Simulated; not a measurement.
# Relaxation: SrFeO₃

Input:

```yaml
crystal:
  lattice:
    - [0.0, 3.88941327, 3.88941327]
    - [3.88941327, 0.0, 3.88941327]
    - [3.88941327, 3.88941327, 0.0]
  atoms:
    - { symbol: Fe, position: [0.0, 0.0, 0.0], spin: 4.0 }
    - { symbol: Fe, position: [0.5, 0.5, 0.5], spin: 4.0 }
    - { symbol: O, position: [0.75, 0.25, 0.25] }
    - { symbol: O, position: [0.25, 0.75, 0.75] }
    - { symbol: O, position: [0.25, 0.75, 0.25] }
    - { symbol: O, position: [0.75, 0.25, 0.75] }
    - { symbol: O, position: [0.25, 0.25, 0.75] }
    - { symbol: O, position: [0.75, 0.75, 0.25] }
    - { symbol: Sr, position: [0.25, 0.25, 0.25] }
    - { symbol: Sr, position: [0.75, 0.75, 0.75] }
kpoints:
  mp_grid: { grid: [5, 5, 5], shift: [0, 0, 0] }
magnetization:
  spin_polarized: true
scf:
  occupations: { method: fermi_dirac, width: 0.0137 }
  lower_state_search: "off"
hamiltonian:
  pseudopotentials: { kind: paw }
  xc: pbe
  hubbard:
    sites: [{ species: Fe, l: d, u_eff: 5.26 }]
    projectors: all-electron-ortho-atomic
basis:
  ecutwfc: 420
  fft_grid_basis: typed
relax:
  max_steps: 60
  cell: { p_target: 0.0 }
  f_tol: 0.03
output:
  forces: true
  stress: true
  eigenvalues: true
  bader: true
  populations: true
  elf: true
  write_potential: true
  volumetric_format: npy
  dos:
    e_range: [-12, 8]
    de: 0.05
    projected: { site_lists: { Fe: [Fe], O: [O], Sr: [Sr] } }
checkpoint:
  read: saved_state
```

The command:

```bash
dft run input.yaml --threads 2 --pin off --max-ram 4096MiB --backend cpu --events-out ev --progress --plain --runs-dir out
```

Origin of the cell: a known structure type with other elements, at an estimated volume, so it need not be a known compound.

The saved state is a converged single point of the same cell, with its larger moments on Fe1 up, Fe2 up.

Steps («new basis» is an SCF on plane waves selected anew at the same cell):

```json
{"step": "1", "ΔF (meV/atom)": "0.0", "max force component (eV/Å)": "0.000", "P (GPa)": "2.85", "volume (Å³)": "117.67", "SCF iterations": "13", "step was": "accepted"}
{"step": "2", "ΔF (meV/atom)": "-1.2", "max force component (eV/Å)": "0.000", "P (GPa)": "0.87", "volume (Å³)": "119.30", "SCF iterations": "7", "step was": "accepted"}
{"step": "3", "ΔF (meV/atom)": "-1.2", "max force component (eV/Å)": "0.000", "P (GPa)": "0.03", "volume (Å³)": "120.03", "SCF iterations": "5", "step was": "accepted"}
{"step": "4", "ΔF (meV/atom)": "-2.2", "max force component (eV/Å)": "0.000", "P (GPa)": "0.17", "volume (Å³)": "120.03", "SCF iterations": "8", "step was": "new basis"}
{"step": "5", "ΔF (meV/atom)": "-2.2", "max force component (eV/Å)": "0.000", "P (GPa)": "0.01", "volume (Å³)": "120.18", "SCF iterations": "5", "step was": "accepted"}
{"step": "6", "ΔF (meV/atom)": "-2.3", "max force component (eV/Å)": "0.000", "P (GPa)": "0.01", "volume (Å³)": "120.18", "SCF iterations": "8", "step was": "new basis"}
```

Step 1, with forces in eV/Å:

```xyz
10
Lattice="0.000 3.889 3.889 3.889 0.000 3.889 3.889 3.889 0.000" Properties=species:S:1:pos:R:3:forces:R:3 pbc="T T T" step=1
Fe    0.000    0.000    0.000    0.000    0.000    0.000
Fe    3.889    3.889    3.889    0.000    0.000    0.000
O     1.945    3.889    3.889    0.000    0.000    0.000
O     5.834    3.889    3.889    0.000    0.000    0.000
O     3.889    1.945    3.889    0.000    0.000    0.000
O     3.889    5.834    3.889    0.000    0.000    0.000
O     3.889    3.889    1.945    0.000    0.000    0.000
O     3.889    3.889    5.834    0.000    0.000    0.000
Sr    1.945    1.945    1.945    0.000    0.000    0.000
Sr    5.834    5.834    5.834    0.000    0.000    0.000
```

Step 2, with forces in eV/Å:

```xyz
10
Lattice="0.000 3.907 3.907 3.907 0.000 3.907 3.907 3.907 0.000" Properties=species:S:1:pos:R:3:forces:R:3 pbc="T T T" step=2
Fe    0.000    0.000    0.000    0.000    0.000    0.000
Fe    3.907    3.907    3.907    0.000    0.000    0.000
O     1.954    3.907    3.907    0.000    0.000    0.000
O     5.861    3.907    3.907    0.000    0.000    0.000
O     3.907    1.954    3.907    0.000    0.000    0.000
O     3.907    5.861    3.907    0.000    0.000    0.000
O     3.907    3.907    1.954    0.000    0.000    0.000
O     3.907    3.907    5.861    0.000    0.000    0.000
Sr    1.954    1.954    1.954    0.000    0.000    0.000
Sr    5.861    5.861    5.861    0.000    0.000    0.000
```

Step 4, with forces in eV/Å:

```xyz
10
Lattice="0.000 3.915 3.915 3.915 0.000 3.915 3.915 3.915 0.000" Properties=species:S:1:pos:R:3:forces:R:3 pbc="T T T" step=4
Fe    0.000    0.000    0.000    0.000    0.000    0.000
Fe    3.915    3.915    3.915    0.000    0.000    0.000
O     1.958    3.915    3.915    0.000    0.000    0.000
O     5.873    3.915    3.915    0.000    0.000    0.000
O     3.915    1.958    3.915    0.000    0.000    0.000
O     3.915    5.873    3.915    0.000    0.000    0.000
O     3.915    3.915    1.958    0.000    0.000    0.000
O     3.915    3.915    5.873    0.000    0.000    0.000
Sr    1.958    1.958    1.958    0.000    0.000    0.000
Sr    5.873    5.873    5.873    0.000    0.000    0.000
```

Step 6, with forces in eV/Å:

```xyz
10
Lattice="0.000 3.917 3.917 3.917 0.000 3.917 3.917 3.917 0.000" Properties=species:S:1:pos:R:3:forces:R:3 pbc="T T T" step=6
Fe    0.000    0.000    0.000    0.000    0.000    0.000
Fe    3.917    3.917    3.917    0.000    0.000    0.000
O     1.958    3.917    3.917    0.000    0.000    0.000
O     5.875    3.917    3.917    0.000    0.000    0.000
O     3.917    1.958    3.917    0.000    0.000    0.000
O     3.917    5.875    3.917    0.000    0.000    0.000
O     3.917    3.917    1.958    0.000    0.000    0.000
O     3.917    3.917    5.875    0.000    0.000    0.000
Sr    1.958    1.958    1.958    0.000    0.000    0.000
Sr    5.875    5.875    5.875    0.000    0.000    0.000
```

```
Free energy lowered by                                  : 2.3 meV/atom
Volume change                                           : 2.13 %
Final pressure                                          : 0.01 GPa
Relaxation steps listed                                 : 6
Site moments at the end (small spheres, which read low) : Fe1 +3.6, Fe2 +3.6 μB
Total moment                                            : 8.58 μB
```

Caveats: the magnetic state was chosen at the start cell and may not be the lowest after relaxing; the relaxation held the start's symmetry, so the end may be a saddle point.

It ran for 58 s of wall time on 2 CPU thread(s) of a shared host, from a saved density.
